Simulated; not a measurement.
**TiPbO$_{3}$: input and output**

input.yaml

```yaml
crystal:
  lattice:
    - [2.928182, 2.931662, 0.0]
    - [2.928182, -2.931662, 0.0]
    - [0.0, 0.0, -4.110392]
  atoms:
    - { symbol: Pb, position: [0.0, 0.0, 0.0] }
    - { symbol: O, position: [0.482, 0.038, 0.5] }
    - { symbol: O, position: [0.962, 0.518, 0.5] }
    - { symbol: O, position: [0.48, 0.52, 0.0] }
    - { symbol: Ti, position: [0.469, 0.531, 0.5], spin: 1, spin_axis: [0.0, 0.0, -1.0] }
  symmetry: { tolerance: 0.0003 }
kpoints:
  mp_grid: { grid: [5, 5, 5], shift: [0, 0, 0] }
  band_path:
    path:
      - [0.0, 0.0, 0.0]
      - [0.5, -0.5, 0.0]
      - [0.50059317, -0.49940683, 0.0]
      - [0.49940683, 0.49940683, 0.0]
      - [0.0, 0.0, 0.0]
      - [0.0, 0.0, -0.5]
      - [0.49940683, 0.49940683, -0.5]
      - [0.50059317, -0.49940683, -0.5]
      - [0.5, -0.5, -0.5]
      - [0.5, -0.5, 0.0]
      - [0.0, 0.0, 0.0]
    npoints: 6
magnetization:
  noncollinear: true
  spin_orbit: true
scf:
  occupations: { method: fermi_dirac }
  lower_state_search: "off"
  max_iter: 200
hamiltonian:
  pseudopotentials: { kind: paw_fr }
  xc: pbe
basis:
  ecutwfc: 420
  fft_grid_basis: typed
output:
  forces: true
  stress: true
  eigenvalues: true
  bader: true
  populations: true
  elf: true
  write_potential: true
  volumetric_format: npy
  dos:
    e_range: [-12, 8]
    de: 0.05
    projected: { site_lists: { O: [O], Pb: [Pb], Ti: [Ti] } }
    method: { smearing: { sigma: 0.1, scheme: gaussian } }
checkpoint:
  read: saved_state
```

The saved state is an earlier solution for the same cell, perhaps on another mesh. The state carries no moments; the state need not be the lowest.

Parts of the output:

```
Warning: output.stress: scf.convergence.dr2_threshold = 1e-7 eV (the SCF's general default) is looser than the 5e-10 eV advised for a printed stress (1e-10 eV for each atom of the cell: 5).
Pseudopotentials: kind: paw_fr
Pseudopotential: Pb, paw_fr, valence charge 14, recommended cutoff 420 eV (normal), Pb.paw#standard-fr
Pseudopotential: O, paw_fr, valence charge 6, recommended cutoff 420 eV (normal), O.paw#standard-fr
Pseudopotential: Ti, paw_fr, valence charge 12, recommended cutoff 420 eV (normal), Ti.paw#standard-fr
Functional definition: PBE
  exchange = pbe_x(kappa = kappa, mu = beta*pi^2/3)
  correlation = pbe_c(beta = beta)
Crystal: 5 atoms, lattice volume = 70.571 Å³
Basis set: ecut = 420 eV, 1357 PW (Γ), exchange–correlation on 60×60×60 points (8 copies of the dense FFT grid, shifted against one another)
Bands: 54, of which v1, the nominal top of the filled ones, is band 44 counted from 1 (43 counted from 0)
Symmetry: 2 space group operations + 2 with time reversal
Magnetic group: BNS 38.190 (UNI 288), of the structure as read, at distance tolerance 1.2e-3 Å
k-points: 45 of 125 (time reversal used)
Initial density: read from a saved state, or passed on in memory by an earlier SCF of this step, an earlier step, the calling program or the single point that the run made first
Starting moments: Σ|m| = 1 μB on 1 of 5 sites; this step starts from the density that it was given
Functional: x = pbe(κ = 0.804, μ = 0.2195), c = pbe(β = 0.0667)
SCF iter   1: F=—  Δρ=3.48e-3  dr2=1.27e-3  dr2_m=2.00e-4  |M|=3.91e-6 ∫|m|=3.20e-3 μB mc-row=0.0e0
SCF iter   2: F=—  Δρ=2.39e-3  dr2=2.87e-4  dr2_m=9.89e-5  |M|=1.24e-6 ∫|m|=2.24e-3 μB mc-row=0.0e0
SCF iter   3: F=—  Δρ=1.53e-3  dr2=1.18e-4  dr2_m=4.91e-5  |M|=2.14e-7 ∫|m|=1.57e-3 μB mc-row=0.0e0
SCF iter   4: F=—  Δρ=3.87e-4  dr2=1.22e-6  dr2_m=2.43e-5  |M|=1.23e-6 ∫|m|=1.04e-3 μB mc-row=0.0e0
SCF iter   5: F=—  Δρ=2.73e-4  dr2=4.93e-7  dr2_m=1.21e-5  |M|=9.74e-7 ∫|m|=7.56e-4 μB mc-row=0.0e0
SCF iter   6: F=—  Δρ=1.93e-4  dr2=1.07e-7  dr2_m=6.01e-6  |M|=7.03e-7 ∫|m|=5.61e-4 μB mc-row=0.0e0
SCF iter   7: F=—  Δρ=1.36e-4  dr2=2.28e-8  dr2_m=3.00e-6  |M|=5.42e-7 ∫|m|=4.16e-4 μB mc-row=0.0e0
SCF iter   8: F=—  Δρ=9.61e-5  dr2=1.00e-8  dr2_m=1.49e-6  |M|=4.10e-7 ∫|m|=3.10e-4 μB mc-row=0.0e0
SCF iter   9: F=-16150.2379 eV  Δρ=8.49e-6  dr2=5.40e-8  dr2_m=1.26e-9  |M|=5.12e-8 ∫|m|=3.30e-5 μB mc-row=0.0e0
SCF iter  10: F=-16150.2379 eV  Δρ=2.55e-6  dr2=6.43e-10  dr2_m=1.05e-9  |M|=4.54e-8 ∫|m|=2.92e-5 μB mc-row=0.0e0
SCF iter  11: F=-16150.2379 eV  Δρ=9.48e-7  dr2=1.21e-10  dr2_m=1.46e-10  |M|=2.05e-8 ∫|m|=1.18e-5 μB mc-row=0.0e0
SCF iter  12: F=-16150.2379 eV  Δρ=3.47e-7  dr2=7.46e-11  dr2_m=1.07e-12  |M|=2.92e-9 ∫|m|=1.02e-6 μB mc-row=0.0e0
Magnetization: |M| = 0.0000 μB,  M = (+0.0000, +0.0000, +0.0000) μB
Absolute magnetization: 0.0000 μB (∫|m|, with the PAW one-centre terms)
  site 0: m = (+0.0000,  0.0000,  0.0000) μB, |m| = 0.0000 μB  (R = 1.16 Å)
  site 1: m = (+0.0000, +0.0000, +0.0000) μB, |m| = 0.0000 μB  (R = 0.84 Å)
  site 2: m = ( 0.0000,  0.0000, +0.0000) μB, |m| = 0.0000 μB  (R = 0.84 Å)
  site 3: m = ( 0.0000, +0.0000, +0.0000) μB, |m| = 0.0000 μB  (R = 0.85 Å)
  site 4: m = ( 0.0000,  0.0000,  0.0000) μB, |m| = 0.0000 μB  (R = 0.84 Å)
Free energy (F): -16150.2379 eV
Harris-Foulkes:  -16150.2379 eV  (|F-HF|=5.46e-11)
Internal energy: -16150.2377 eV  (E = F + TS)
E sigma→0 (E₀):  -16150.2378 eV
Entropy (-TS):   -0.0001 eV (-0.026 meV/atom)
Fermi energy:    9.2534 eV
--- Per-component energies (eV) ---
  E_band       = -244.5427
  E_kinetic    = 1070.6730
  E_local      = -2795.5424  (includes V_loc(G=0)·N_el)
  E_nonlocal   = 496.4615
  E_hartree    = 1058.9707
  E_xc         = -538.6496
  E_vxc        = -535.2084  (∫ρ·V_xc dr)
  E_paw        = -11957.8986  (= ΣΔE_a)
  E_vpaw       = -598.8753  (= ΣTr[D̂ρ^β])
  E_aug_tail   = 0.0074  (compensation charges beyond the density's cutoff)
  E_ewald      = -3484.2597
  E_smearing   = -0.0001  (= −TS)
--- Forces (eV/Å), atoms counted from 1 ---
  atom   1  Pb     0.0000    -0.1100     0.0000
  atom   2  O     -0.6814    -0.0039     0.0000
  atom   3  O      0.6814    -0.0039     0.0000
  atom   4  O      0.0000    -0.6522     0.0000
  atom   5  Ti     0.0000     0.7700     0.0000
--- Stress (GPa, compression-positive) ---
      -16.1905       0.0000       0.0000
        0.0000     -15.9742       0.0000
        0.0000       0.0000     -15.2069
  P = ⅓ Tr σ = -15.7905 GPa (-157.905 kbar)
--- Löwdin populations: 5 sites ---
  site symbol       q [e]
     0     Pb     13.0345
     1      O      6.7205
     2      O      6.7205
     3      O      6.7155
     4     Ti     10.6504
  spilling = 0.0036 (of n_electrons = 44.0000)
--- Bader charges: 5 sites ---
  site symbol  charge [e]  shift [e]  m_x [muB]  m_y [muB]  m_z [muB]
     0     Pb      1.3422     0.0000     0.0000     0.0000     0.0000
     1      O     -1.1916     0.0003     0.0000     0.0000     0.0000
     2      O     -1.1916     0.0003     0.0000     0.0000     0.0000
     3      O     -1.1900     0.0004     0.0000     0.0000     0.0000
     4     Ti      2.2310     0.0011     0.0000     0.0000     0.0000
```

Origin: a known structure type with other elements, at an estimated volume, so it need not be a known compound. Caveats: the SCF threshold is loose for a stress; atoms or cell far from equilibrium.

Run time: the run behind this (5 atoms in its input) took 1.7 min (wall time) on 2 threads (processor not recorded). The program was a development build.
